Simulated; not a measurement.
Set up this calculation, as the native input.

* Task: density of states
* Functional: PBE
* Potentials or basis: all-electron PAW datasets made for the crystal
* Cutoff: 300 eV (chosen from the basis error)
* k mesh: 8 × 8 × 8
* Occupations: fermi-dirac, width 0.05 eV
* Spin: no spin polarisation

Crystal: TiAs.

```
Ti As
1.0
     3.19461    0.00000    0.00000
     0.00000    3.19461    0.00000
     0.00000    0.00000    3.19461
Ti As
1 1
Direct
  0.50000 0.50000 0.50000
  0.00000 0.00000 0.00000
```

The cell was built by a generator and needn't be a form met in nature.

The input as run:

input.yaml

```yaml
crystal:
  lattice:
    - [3.19461, 0.0, 0.0]
    - [0.0, 3.19461, 0.0]
    - [0.0, 0.0, 3.19461]
  atoms:
    - { symbol: Ti, position: [0.5, 0.5, 0.5] }
    - { symbol: As, position: [0.0, 0.0, 0.0] }
kpoints:
  mp_grid: { grid: [8, 8, 8] }
scf:
  occupations: { method: fermi_dirac, width: 0.05 }
hamiltonian:
  xc: pbe
  pseudopotentials: { kind: all_electron, datasets: crystal }
output:
  forces: true
  stress: true
  eigenvalues: true
  dos: { projected: false, de: 0.2, e_range: [-20, 10] }
```

Potentials or basis: all-electron PAW datasets made for the crystal.

Run with:

```bash
$ dft run input.yaml --threads 1 --pin off --max-ram 3072MiB --backend cpu --events-out ev --progress --plain --runs-dir out
```

Results of the run:

| Item | Value |
| --- | --- |
| Pressure | -0.2 GPa |
| Band gap on the k mesh | none (metal or under the smearing width) |

Caveat: the program warned that the printed levels may be off, so bands, gaps and densities of states are rough; the density of states is complete only up to the lowest level of the last band computed.

Run time: 18 s on 1 thread of Intel(R) Xeon(R) Processor @ 2.50GHz (Skylake/Cascade Lake), on a shared host, peak memory 0.47 GiB.
